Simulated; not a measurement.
# PbO-type LuAs

Method: PBE, scalar-relativistic; no spin polarisation; PAW, 420 eV, 8×8×10 k-mesh, Gaussian smearing of 0.05 eV. The datasets are the program's generated set soft_2.

```xyz
4
Lattice="5.0044 0.0000 0.0000 0.0000 5.0044 0.0000 0.0000 0.0000 3.4829" Properties=species:S:1:pos:R:3 pbc="T T T"
Lu    2.5022    0.0000    1.4981
Lu    0.0000    2.5022    1.9847
As    0.0000    0.0000    0.0000
As    2.5022    2.5022    0.0000
```

This is a trial structure: such lanthanide and actinide compounds mostly take the rock-salt structure.

The run above is the reference. The same cell was run again with other input settings; several of them aren't fit for production, so the rows show the settings' effect and aren't properties of the material.

```tsv
keys changed	outcome	ΔE (meV/atom)	P (GPa)	gap on the mesh (eV)	cell moment (μB)	largest force component (eV/Å)	SCF iterations	rough core-seconds	new warnings
none (reference)	converged	0.0	0.0	metal	–	0.000	–	–	–
scf.eigensolver.kind: "davidson"; scf.occupations.method: "gaussian" → "fermi_dirac"; scf.occupations.width: 0.05 → 0.15; scf.algorithm: "direct_min"	converged	2.9	0.0	metal	–	0.043	6	100	–
scf.occupations.method: "gaussian" → "methfessel_paxton"; scf.occupations.width: 0.05 → 0.01; scf.initial_density.chi_scale: 0.0	converged	0.0	0.0	metal	–	0.001	9	27	–
kpoints.mp_grid.shift: [0.5, 0.5, 0.5]	converged	1.3	0.0	metal	–	0.044	8	19	–
scf.initial_density.chi_scale: 0.3; scf.convergence.dr2_threshold: 1e-06	converged	0.0	0.0	metal	–	0.000	10	50	force scf threshold loose; stress scf threshold loose
scf.initial_density.chi_scale: 0.3	converged	0.0	0.0	metal	–	0.000	11	30	–
```

These changes also left energy (to 0.1 meV/atom), pressure, gap, moment and forces as in the reference: crystal.symmetry: {"detect": false} | scf.mixing.preconditioner: "resta"; scf.eigensolver.kind: "davidson".

ΔE is the energy with the smearing extrapolated to zero. It is left out where the change alters the Hamiltonian or the spin treatment. The varied runs start from atomic densities (corrected by the program's trained start where that serves), with the default search for lower states unless a row changes it.

**Question.** What happens with these changes: hamiltonian.xc: "pbe" → "lda"; basis.ecutwfc: 420 → "200 eV"?

**Answer.** outcome converged, P (GPa) -3.5, gap on the mesh (eV) metal, largest force component (eV/Å) 0.226, SCF iterations 9, rough core-seconds 8, new warnings cutoff below recommended.

Changing scf.initial_density.chi_scale only steers the path to self-consistency, so the energy stays within 0.5 meV/atom.

1 further run (cut off, refused for memory, with changed atoms or starts, or in doubt) is left out.

Of the reference: No spin–orbit coupling, a notable omission for heavy elements.

Hardware used for the timed runs behind this: 2 threads of Arm Neoverse V2. The hosts were shared with other jobs. The program was a development build.
